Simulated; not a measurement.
Energy ranking of Sc3Ga2N5 structures

All numbers below come from DFT PBE, scalar-relativistic, plane waves, PAW. Settings: cutoff 420 eV, Γ-centred meshes spaced at most about 0.3 Å⁻¹ (2π included), Gaussian smearing. No spin polarisation.

Formation energies are uncorrected and refer to the elements' standard structures at the same level (N₂ as a molecule).

Temperature and zero-point effects are left out. Larger cells and other orderings weren't all tried, so the list isn't exhaustive. Kohn–Sham gaps at this level usually fall short of measured ones.

Invented guesses were relaxed alike, and ends that match in structure were merged. ΔE counts from the first row. Coordination counts N atoms around Ga and Sc (those within 1.25 times the shortest such distance or 1.15 times the sum of covalent radii, 1.27 where that leaves under three). The ends were matched against large subsets of the Crystallography Open Database and the Materials Project, so a missing match doesn't prove that a structure is unreported.

```csv
#,reached from,type and space group,atoms,Å³/atom,coordination,ΔE (meV/atom),gap on mesh (eV),in databases
1,Sc and Ga ordered on rock salt sites,I4/mmm (No. 139),10,10.9,"Sc 6, Ga 6",0,0.28,no match
2,Sc and Ga ordered on rock salt sites,R-3m (No. 166),10,10.8,"Sc 6, Ga 6",3,0.59,no match
3,Sc and Ga ordered on rock salt sites,Immm (No. 71),10,10.8,"Sc 6, Ga 6",8,1.06,no match
```

The lowest: Space group I4/mmm (No. 139), tetragonal, a = 3.167 Å, c = 21.668 Å. Sc on a site of symmetry 4mm has 6 N at 2.16–2.28 Å and 4 Ga at 3.07 Å; Sc on a site of symmetry 4/mmm has 6 N at 2.24–2.25 Å; around Ga lie 1 N at 2.01 Å, 5 N at 2.13–2.24 Å, 8 Ga at 3.05–3.17 Å and 4 Sc at 3.07 Å; N on a site of symmetry 4mm is surrounded by 1 Ga at 2.01 Å, 1 Sc at 2.16 Å and 4 Ga at 2.24 Å; around N on a second site of symmetry 4mm lie 1 Ga at 2.13 Å and 5 Sc at 2.24–2.25 Å; 1 more site not described. Its energy over the elements is −1.110 eV/atom. A negative formation energy is needed for stability but isn't enough: competing phases decide. An observed structure of this formula, if there is one, may be missing.

```
Sc Ga N
1.0
    -1.58368    1.58368   10.83399
     1.58368   -1.58368   10.83399
     1.58368    1.58368  -10.83399
Sc Ga N
3 2 5
Direct
  0.89464 0.89464 0.00000
  0.50000 0.50000 0.00000
  0.10536 0.10536 0.00000
  0.70230 0.70230 0.00000
  0.29770 0.29770 0.00000
  0.79499 0.79499 0.00000
  0.39614 0.39614 0.00000
  0.00000 0.00000 0.00000
  0.60386 0.60386 0.00000
  0.20501 0.20501 0.00000
```

The second: Space group R-3m (No. 166), trigonal, a = 3.138 Å, c = 37.989 Å. Around Sc on a site of symmetry 3m lie 6 N at 2.22–2.24 Å and 3 Ga at 3.07 Å; Sc on a site of symmetry -3m has 6 N at 2.24 Å; Ga is surrounded by 6 N at 2.17–2.19 Å, 9 Ga at 3.05–3.14 Å and 3 Sc at 3.07 Å; N on a site of symmetry 3m is surrounded by 3 Ga at 2.17 Å and 3 Sc at 2.22 Å; 2 more sites not described. Counting N atoms around Ga and Sc, the first and the second both have Sc 6, Ga 6. Cells relaxed within their symmetry can be saddle points.

```
CELL_PARAMETERS angstrom
1.56882 0.90576 12.66293
-1.56882 0.90576 12.66293
0.00000 -1.81152 12.66293
ATOMIC_POSITIONS crystal
Sc 0.09751 0.09751 0.09751
Sc 0.50000 0.50000 0.50000
Sc 0.90249 0.90249 0.90249
Ga 0.30105 0.30105 0.30105
Ga 0.69895 0.69895 0.69895
N 0.39703 0.39703 0.39703
N 0.79880 0.79880 0.79880
N 0.20120 0.20120 0.20120
N 0.60298 0.60298 0.60298
N 0.00000 0.00000 0.00000
```

Some types were kept out of the candidates beforehand, so the set may lack a known form.
